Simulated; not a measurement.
The calculation used an electronic-structure code, DFT PBE, scalar-relativistic, plane waves, PAW. Settings: cutoff 420 eV, Γ-centred meshes spaced at most about 0.3 Å⁻¹, and about 0.25 Å⁻¹ or finer for metals (2π included), Gaussian smearing. No spin polarisation.

Temperature and zero-point effects are left out.

Task: Order these relaxed structures of Zn5S3O2 by energy, lowest first, with the energy over the lowest of them.
A. Space group I-4m2 (No. 119), tetragonal, a = 3.649 Å, c = 24.987 Å. Around Zn on a site of symmetry 2mm lie 2 O at 2.07 Å and 2 S at 2.31 Å; Zn on a second site of symmetry 2mm has 2 O at 2.07 Å and 2 S at 2.32 Å; around S on a site of symmetry 2mm lie 4 Zn at 2.32 Å; around O lie 4 Zn at 2.07 Å; 2 more sites not described.
B. Space group Imm2 (No. 44), orthorhombic, a = 3.629 Å, b = 18.178 Å, c = 5.042 Å. Zn on a site of symmetry m is surrounded by 1 O at 2.00 Å and 3 S at 2.32–2.37 Å; around Zn on a second site of symmetry m lie 2 O at 2.09 Å and 2 S at 2.32–2.33 Å; S on a site of symmetry m has 4 Zn at 2.32–2.37 Å; O is surrounded by 4 Zn at 2.00–2.09 Å; 2 more sites not described.
C. Space group I4/mmm (No. 139), tetragonal, a = 3.465 Å, c = 25.264 Å. Zn on a site of symmetry 4mm is surrounded by 1 O at 2.01 Å and 4 S at 2.49 Å; around Zn on a second site of symmetry 4mm lie 2 S at 2.33–2.34 Å and 4 O at 2.45 Å; S on a site of symmetry 4mm is surrounded by 1 Zn at 2.34 Å and 4 Zn at 2.49 Å; O has 1 Zn at 2.01 Å, 1 Zn at 2.20 Å and 4 Zn at 2.45 Å; 2 more sites not described.

Result: B (0 meV/atom), A (15 meV/atom), C (295 meV/atom). Counting O or S atoms around Zn (for each partner element, those within 1.25 times its shortest distance or 1.15 times the sum of covalent radii, where it is the nearest in units of that sum or under 1.3; a slash parts the counts of unlike sites): B has Zn 4; A has Zn 4; C has Zn 2/5/6. Origin: A and C, invented; B, invented, then shaken at random and relaxed again. Shaken at random and relaxed again, A came back. Shaken at random and relaxed again, C falls into B, 295 meV/atom lower, so it is a saddle point or a shallow minimum.

The k mesh leaves some 4 meV/atom of noise in the energy of each metallic cell. Weakly bound directions are ill-defined at this level, which has no dispersion term (I4/mmm), and this can change margins and order among such cells. Cells without such a test can be saddle points. Some types were kept out of the candidates beforehand, so the set may lack a known form.
